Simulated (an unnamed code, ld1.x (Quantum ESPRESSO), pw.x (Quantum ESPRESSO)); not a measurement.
From atom to crystal: TM potential for Mg (Z = 12)

```json
{"Element": "magnesium", "Generator": "ld1.x (Quantum ESPRESSO) 7.5", "Type": "norm-conserving Troullier–Martins (Kleinman–Bylander form)", "Functional": "PBEsol", "Relativity": "scalar-relativistic", "Frozen core": "[Ne]", "Valence charge": "2", "Reference configuration": "3s2 3p0", "Partial waves": "3s (bound): rc 2.50 bohr; 3p (bound, empty): rc 2.65 bohr; 3d channel at 0.35 Ry: rc 2.55 bohr", "Local potential": "all-electron potential smoothed inside 2.60 bohr (lloc = -1)", "Core correction": "none"}
```

Atomic tests: cutoffs needed: 6 Ry and 18 Ry (the cutoffs (Ry, on a coarse ladder) from which the occupation-weighted sum of valence levels, in a spherical-Bessel basis at the reference potential, stays within 10 and 1 mRy of its value at 400 Ry); ghost test: no extra level below or beside the all-electron valence levels (s, p, d, f tested) (spherical-Bessel basis up to 400 Ry, 20 bohr box); largest excitation error: +64 meV (all-electron minus pseudo) for 3s0 3p1, out of 5 test configurations.

Crystal test: bcc Mg in pw.x 7.5, no spin, 13³ k-points, Fermi–Dirac smearing 0.01 Ry, cutoffs 35/140 Ry. The reference is all-electron LAPW (unnamed code) with the same functional, mesh and smearing; V0 and B0 come from Birch–Murnaghan fits to the pressures at five volumes. Errors are pseudo minus all-electron; Δ is the rms difference of the E(V) curves that follow from these fits, minima aligned, over ±6 % about the mean V0. Mesh and smearing are coarse, so the numbers serve the comparison and aren't converged zero-temperature values; the lattice is a test structure that the element need not adopt.

```json
{"V (Å³/atom)": "21.324", "P all-electron (GPa)": "2.25", "P pseudo (GPa)": "2.32"}
{"V (Å³/atom)": "21.885", "P all-electron (GPa)": "1.14", "P pseudo (GPa)": "1.24"}
{"V (Å³/atom)": "22.446", "P all-electron (GPa)": "0.16", "P pseudo (GPa)": "0.28"}
{"V (Å³/atom)": "23.007", "P all-electron (GPa)": "-0.70", "P pseudo (GPa)": "-0.57"}
{"V (Å³/atom)": "23.568", "P all-electron (GPa)": "-1.46", "P pseudo (GPa)": "-1.32"}
```

All-electron: a0 = 3.559 Å (V0 = 22.55 Å³/atom), B0 = 36.1 GPa.

Pseudopotential: mean pressure error (GPa): +0.11; a0 (Å): 3.563; a0 error (%): +0.12; B0 error (%): -3.1; Δ (meV/atom): 0.6.

**Question.** At the middle volume, how do free energy and pressure move when the wave cutoff is lowered (ecutrho kept at four times it)?

**Answer.**

| cutoff (Ry) | shift of F (meV/atom) | shift of P (GPa) |
| --- | --- | --- |
| 16 | +6.3 | -0.12 |
| 21 | +0.9 | -0.03 |
| 28 | +0.3 | +0.01 |

Input at the middle volume:

```
&control
  calculation='scf', prefix='x', pseudo_dir='./', outdir='./tmp', tstress=.true., disk_io='none'
/
&system
  ibrav=0, nat=1, ntyp=1, ecutwfc=35, ecutrho=140, nbnd=8,
  occupations='smearing', smearing='fd', degauss=0.01
/
&electrons
  conv_thr=1e-09, mixing_beta=0.4, electron_maxstep=70
/
ATOMIC_SPECIES
Mg 1.0 Mg.UPF
CELL_PARAMETERS angstrom
  -1.77702276 1.77702276 1.77702276
  1.77702276 -1.77702276 1.77702276
  1.77702276 1.77702276 -1.77702276
ATOMIC_POSITIONS crystal
Mg 0.0000 0.0000 0.0000
K_POINTS automatic
13 13 13 0 0 0
```

```bash
pw.x < Mg.scf.in > Mg.scf.out
```

Lines of the output:

```
Message from routine setup:
     using ibrav=0 with symmetry is DISCOURAGED, use correct ibrav instead
     lattice parameter (alat)  =       5.8164  a.u.
     unit-cell volume          =     151.4731 (a.u.)^3
     number of electrons       =         2.00
     number of Kohn-Sham states=            8
     kinetic-energy cutoff     =      35.0000  Ry
     charge density cutoff     =     140.0000  Ry
     scf convergence threshold =      1.0E-09
     Exchange-correlation= PBESOL
     number of k points=    84  Fermi-Dirac smearing, width (Ry)=  0.0100
     iteration #  1     ecut=    35.00 Ry     beta= 0.40
     total energy              =      -1.77241573 Ry
     estimated scf accuracy    <       0.00367525 Ry
     iteration #  2     ecut=    35.00 Ry     beta= 0.40
     total energy              =      -1.77255134 Ry
     estimated scf accuracy    <       0.00130384 Ry
     iteration #  3     ecut=    35.00 Ry     beta= 0.40
     total energy              =      -1.77256720 Ry
     estimated scf accuracy    <       0.00000059 Ry
     iteration #  4     ecut=    35.00 Ry     beta= 0.40
     total energy              =      -1.77257552 Ry
     estimated scf accuracy    <       0.00000181 Ry
     iteration #  5     ecut=    35.00 Ry     beta= 0.40
     total energy              =      -1.77257677 Ry
     estimated scf accuracy    <          1.7E-09 Ry
     iteration #  6     ecut=    35.00 Ry     beta= 0.40
     total energy              =      -1.77257681 Ry
     estimated scf accuracy    <          1.2E-09 Ry
     iteration #  7     ecut=    35.00 Ry     beta= 0.40
     the Fermi energy is     3.7683 ev
!    total energy              =      -1.77257682 Ry
     estimated scf accuracy    <          6.5E-11 Ry
     smearing contrib. (-TS)   =      -0.00214731 Ry
     The total energy is F=E-TS. E is the sum of the following terms:
     one-electron contribution =       1.25413171 Ry
     hartree contribution      =       0.00415531 Ry
     xc contribution           =      -0.86127164 Ry
     ewald contribution        =      -2.16744490 Ry
     convergence has been achieved in   7 iterations
          total   stress  (Ry/bohr**3)                   (kbar)     P=        2.81
     Message from routine punch:
     Nothing written, as per user request (disk_io='none')
```

The run at the middle volume (84 k-points, 7 iterations) took about 3.5 s on one core of a shared host (Neoverse-V2, 96 threads, 742 GiB, load 38).
